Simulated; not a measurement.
Clean, relaxed (100) surface of LaSb, space group Fm-3m (No. 225) (top face towards +c; held atoms: 1, 2):

```xyz
6
Lattice="4.5631 0.0000 0.0000 0.0000 4.5631 0.0000 0.0000 0.0000 23.4532" Properties=species:S:1:pos:R:3 pbc="T T T"
La    0.0000    0.0000    8.5000
Sb    2.2815    2.2815    8.5000
La    2.2815    2.2815   11.7054
Sb    0.0000    0.0000   11.6649
La    0.0000    0.0000   14.8154
Sb    2.2815    2.2815   14.9476
```

Method: DFT PBEsol, scalar-relativistic, plane waves, PAW. Settings: cutoff 420 eV, Γ-centred mesh 6×6×1 on the computed 6-atom cell, Gaussian smearing of 0.10 eV; no spin polarisation. The cell repeats along c with a dipole correction in the vacuum.

H (atom) is adsorbed on the top face, one adsorbate per 20.8 Å², and relaxed from 3 starting sites (fractions of a and b). The adsorption energy is E(slab + adsorbate) − E(slab) − E(free adsorbate, spin-polarised where open-shell). Heights count from the highest slab atom after relaxation. Δφ is the top face's. Δp counts per cell along +c. Bonded neighbours lie within 1.25 times the sum of covalent radii. With the adsorbate the cell is lengthened along c to keep the vacuum.

```
                         start                            ends at  E_ads (eV)  height (Å)  shortest contact  Δφ (eV)  Δp (e·Å)
      top (Sb) at (0.50, 0.50)   (0.50, 0.50), 1 bonded neighbour       -1.37        1.73       H–Sb 1.73 Å    -1.03    +0.110
hollow (La-La) at (0.00, 0.50)  (0.00, 0.50), 2 bonded neighbours       -1.96        0.05       H–Sb 2.28 Å    -0.28    +0.016
bridge (Sb-La) at (0.25, 0.75)  (0.34, 0.66), 2 bonded neighbours       -1.59        1.25       H–Sb 1.80 Å    -0.60    +0.061
```

The lowest end comes from the hollow (La-La) at (0.00, 0.50) start.

Each end is the local minimum or symmetric point that its start leads to. On a slab this thin, differences under about 0.1 eV aren't settled.

The slab is thin: the adsorbate also shifts the bottom face's work function by over 0.1 eV.

The adsorbed runs have no spin polarisation, so weakly bound open-shell ends lie too high.

Spin-orbit coupling is left out, which matters for the bands of heavy elements. The rocksalt structure is a prototype's; whether LaSb takes it wasn't checked.

Half the bond energy of H2 is 2.31 eV at this level, so against ½ H2 the lowest end of the 3 starts lies at -1.96 + 2.31 = +0.36 eV: two such adatoms would gain energy by leaving as H2.

Hydrogen binds most strongly in the hollow, almost level with the surface atoms, and most weakly on top of Sb, with the bridge end in between. The 1.73 Å contact on top is an ordinary covalent Sb–H bond, whereas 2.28 Å in the hollow is too long for one. The bonding there is probably hydridic, with H drawing electron density from the surface and held by the neighbouring La cations. Even there, H lies 0.36 eV above ½ H2, although La metal readily forms a hydride. The likely reason is that the La valence electrons already largely fill the Sb 5p states, leaving few easily available to hydrogen.

The work function falls most on top of Sb and least in the hollow, in step with the height of H. This doesn't measure the charge on H: an adatom nearly in the surface plane adds little normal dipole even if strongly charged, and substrate relaxation contributes too. Whether the site order persists at lower coverage isn't shown.

Wall-clock times, where recorded: PBEsol cell relaxation (2 atoms), 8.9 s; PBEsol relaxation (4 runs, 6 to 7 atoms), 36 s to 1.8 min each. They ran on 4 threads of Arm Neoverse V1. Launch command: `dft run input.yaml --threads 4 --pin off --max-ram 10240MiB --backend cpu --events-out ev --progress --plain --runs-dir out`. The times give a sense of scale, and aren't a controlled comparison. The hosts were shared, and the program was a development build.
